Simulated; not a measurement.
Cu Kα1 powder pattern (kinematic, no thermal factors).
```json
{"2θ (°)": "16.86", "relative intensity": "36"}
{"2θ (°)": "25.41", "relative intensity": "16"}
{"2θ (°)": "34.10", "relative intensity": "3"}
{"2θ (°)": "38.77", "relative intensity": "16"}
{"2θ (°)": "39.09", "relative intensity": "3"}
{"2θ (°)": "40.38", "relative intensity": "14"}
{"2θ (°)": "41.32", "relative intensity": "100"}
{"2θ (°)": "43.00", "relative intensity": "29"}
{"2θ (°)": "43.75", "relative intensity": "3"}
{"2θ (°)": "48.58", "relative intensity": "62"}
{"2θ (°)": "50.47", "relative intensity": "7"}
{"2θ (°)": "56.84", "relative intensity": "6"}
{"2θ (°)": "61.62", "relative intensity": "4"}
{"2θ (°)": "61.74", "relative intensity": "1"}
{"2θ (°)": "64.16", "relative intensity": "2"}
{"2θ (°)": "69.52", "relative intensity": "3"}
{"2θ (°)": "69.96", "relative intensity": "21"}
{"2θ (°)": "72.34", "relative intensity": "18"}
{"2θ (°)": "72.56", "relative intensity": "6"}
{"2θ (°)": "75.76", "relative intensity": "5"}
{"2θ (°)": "78.28", "relative intensity": "2"}
{"2θ (°)": "80.16", "relative intensity": "2"}
{"2θ (°)": "82.97", "relative intensity": "2"}
{"2θ (°)": "84.00", "relative intensity": "2"}
{"2θ (°)": "84.62", "relative intensity": "13"}
{"2θ (°)": "85.75", "relative intensity": "24"}
{"2θ (°)": "88.01", "relative intensity": "11"}
{"2θ (°)": "89.75", "relative intensity": "11"}
```

The pattern is computed from a structure relaxed with the program, DFT PBE, scalar-relativistic, plane waves, PAW. Collinear spin, ending at 2.7 μB a primitive cell. Its elements are Ni, Pt.

Problem. Give the structure.

Solution. Ni3Pt2.
Space group R-3m:H (No. 166). a = 2.687 Å, b = 2.687 Å, c = 31.527 Å, α = 90.00°, β = 90.00°, γ = 120.00°
```tsv
atom	site	symmetry	x	y	z
Ni	6c	3m	0.3333	0.6667	0.9698
Ni	3b	-3m	0.6667	0.3333	0.8333
Pt	6c	3m	0.0000	0.0000	0.9013
```

A pattern alone doesn't exclude other cells with like lines; this is the one computed.

The structure comes from a generated guess; another structure or a mixture of phases may lie lower.

Of two of the runs behind this (inputs of 5 atoms), the shorter needed 2.8 min of wall time and the longer 11 min, on 4 threads of Intel Xeon at 2.7 GHz. Among them: PBE cell relaxation, 11 min. Launch command: `dft run input.yaml --threads 4 --pin off --max-ram 8192MiB --backend cpu --events-out ev --progress --plain --runs-dir out`. The hosts were shared with other jobs. The program was a development build.
